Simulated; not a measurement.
Ge-73 nuclear quadrupole resonance in Ti5Ge3

Cell: a COD entry, ions relaxed with PBE at fixed cell.

Space group P6_3/mcm (No. 193); a = 7.5370, c = 5.2230 Å, γ = 120.00°.

| site | Wyckoff | site symmetry | x | y | z |
| --- | --- | --- | --- | --- | --- |
| Ti1 | 4d | 3.2 | 0.3333 | 0.6667 | 0.0000 |
| Ti5 | 6g | m2m | 0.2498 | 0.0000 | 0.2500 |
| Ge | 6g | m2m | 0.6102 | 0.0000 | 0.2500 |

One atom of each set is listed.

Level of theory: DFT, LDA, plane waves and PAW, scalar-relativistic, 420 eV cutoff, Γ-centred 6×6×7 k-points, Fermi–Dirac smearing 0.05 eV.

Ge-73: I = 9/2, Q = -196.0 mb (year-2017 value). Static lattice, zero field.

Question: The simulated lines lie at 3.09, 4.23, 4.29, 6.04 MHz. What are |C_Q|, η and |V_zz| at Ge?

Answer: For I = 9/2 and η = 0 the lines are |C_Q|/24 times 1, 2, 3 and 4; η shifts the lowest up most. Here |C_Q| = 37.6 MHz, η = 0.65 and |V_zz| = 7.92 × 10²¹ V/m². The calculation gives V_zz positive; the lines don't show the sign. The site has 9 Ti at 2.58–2.82 Å, 2 Ge at 3.09 Å.

At this cell the LDA pressure is -7 GPa, so with LDA the cell would shrink if it were relaxed. With no gap above 0.1 eV, as in a metal, the gradients converge slowly in k; expect changes of a tenth or more on a denser mesh.

The run behind this (16 atoms in its input) took 16 s on 4 threads of Intel Xeon Platinum 8375C (Ice Lake), with a peak memory of 1.5 GiB. Launch command: `dft run input.yaml --threads 4 --pin off --max-ram 8192MiB --backend cpu --events-out ev --progress --plain --runs-dir out`. The host was shared, so the time is rough. The program was a development build.
